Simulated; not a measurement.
Theory: DFT PBE, scalar-relativistic, plane waves, PAW. Settings: cutoff 420 eV, Γ-centred meshes spaced at most about 0.3 Å⁻¹, and about 0.25 Å⁻¹ or finer for metals (2π included), Gaussian smearing. Collinear spin in cells that started with moments and kept them past the coarse steps, no spin elsewhere.

Each of these unrelaxed guesses is relaxed in cell and atoms within its symmetry. A guess keeps its type if space group and coordination stay and the shape of the cell changes little (axis ratios within about 15 %, angles within 6°); the volume may change.

1. AlIn2

```
Al In
1.0
    -3.26652    3.26652    2.72480
     3.26652   -3.26652    2.72480
     3.26652    3.26652   -2.72480
Al In
2 4
Direct
  0.75000 0.75000 0.00000
  0.25000 0.25000 0.00000
  0.65855 0.15855 0.81710
  0.15855 0.34145 0.50000
  0.84145 0.65855 0.50000
  0.34145 0.84145 0.18290
```

2. SiGeO4

```
Si Ge O
1.0
    -2.23822    2.23822    3.52980
     2.23822   -2.23822    3.52980
     2.23822    2.23822   -3.52980
Si Ge O
1 1 4
Direct
  0.00000 0.00000 0.00000
  0.25000 0.75000 0.50000
  0.62500 0.75162 0.62662
  0.24838 0.87500 0.87338
  0.12500 0.99838 0.37338
  0.00162 0.37500 0.12662
```

3. Hf2TiN3 (collinear spin from parallel moments)

```
Hf Ti N
1.0
    -1.70691    1.70691    7.24179
     1.70691   -1.70691    7.24179
     1.70691    1.70691   -7.24179
Hf Ti N
2 1 3
Direct
  0.83333 0.83333 0.00000
  0.16667 0.16667 0.00000
  0.50000 0.50000 0.00000
  0.00000 0.00000 0.00000
  0.66667 0.66667 0.00000
  0.33333 0.33333 0.00000
```

4. GeF5

```
Ge F
1.0
     2.67883    1.54662    3.03704
    -2.67883    1.54662    3.03704
     0.00000   -3.09325    3.03704
Ge F
1 5
Cartesian
  0.0000 0.0000 0.0000
  0.0000 -1.5466 1.5185
  1.3394 0.7733 1.5185
  -1.3394 0.7733 1.5185
  0.0000 0.0000 1.9004
  0.0000 0.0000 7.2107
```

5. V2Te6Mo (collinear spin from parallel moments)

```
V Te Mo
1.0
     2.70506    0.00000    0.00000
    -1.35253    2.34265    0.00000
     0.00000    0.00000   39.94430
V Te Mo
2 6 1
Direct
  0.00000 0.00000 0.33333
  0.00000 0.00000 0.66667
  0.33333 0.66667 0.29929
  0.33333 0.66667 0.63262
  0.33333 0.66667 0.96595
  0.33333 0.66667 0.03405
  0.33333 0.66667 0.36738
  0.33333 0.66667 0.70071
  0.00000 0.00000 0.00000
```

Q: Which keep their type?

A: Guesses 1, 2 and 3 keep their type.

| guess | kept | start group | end group | V start (Å³/atom) | V end | b/a and c/a, end over start | nearest neighbours start | nearest neighbours end |
| --- | --- | --- | --- | --- | --- | --- | --- | --- |
| 1 | yes | I4/mcm | I4/mcm | 19.4 | 24.3 | 1.00, 0.91 | Al 10, In 7 | Al 10, In 7 |
| 2 | yes | I-4 | I-4 | 11.8 | 15.9 | 1.00, 0.94 | Ge 4, O 2, Si 4 | Ge 4, O 2, Si 4 |
| 3 | yes | I4/mmm | I4/mmm | 14.1 | 11.2 | 1.00, 1.00 | Hf 6, N 6, Ti 6 | Hf 6, N 6, Ti 6 |
| 4 | no | R-3m | R-3m | 12.6 | 11.7 | 1.00, 0.82 | F 2/3, Ge 8 | F 1/2, Ge 6 |
| 5 | no | P-6m2 | P-6m2 | 28.1 | 31.5 | 1.00, 0.48 | Mo 6, Te 3, V 6 | Mo 6, Te 3, V 6 |

Neighbours count within 15 % of an atom's shortest distance; end groups are read at 0.02 Å (0.05 Å in metals).

No dispersion correction is applied, so the spacing and binding between layers, chains or molecules are poorly described (V2Te6Mo P-6m2). These runs have no spin–orbit coupling, which can matter for Hf and Te. In GeF5 R-3m an odd number of electrons in the primitive cell allows no gap without spin; a larger cell or a magnetic state could open one. Another magnetic order may lie lower. Cells relaxed within their symmetry can be saddle points.

In counts of neighbours, a slash parts the counts of unlike sites.

Time and hardware: 5 of the runs behind this (PBE cell relaxation; inputs of 6 to 9 atoms) took 73 s to 13 min of wall time each (median 5.5 min), on 1 to 4 threads of Intel Xeon at 2.5 GHz (Skylake/Cascade Lake). Launch command of the longest: `dft run input.yaml --threads 4 --pin off --max-ram 8192MiB --backend cpu --events-out ev --progress --plain --runs-dir out`. The hosts were shared, so the times are rough. The program was a development build.
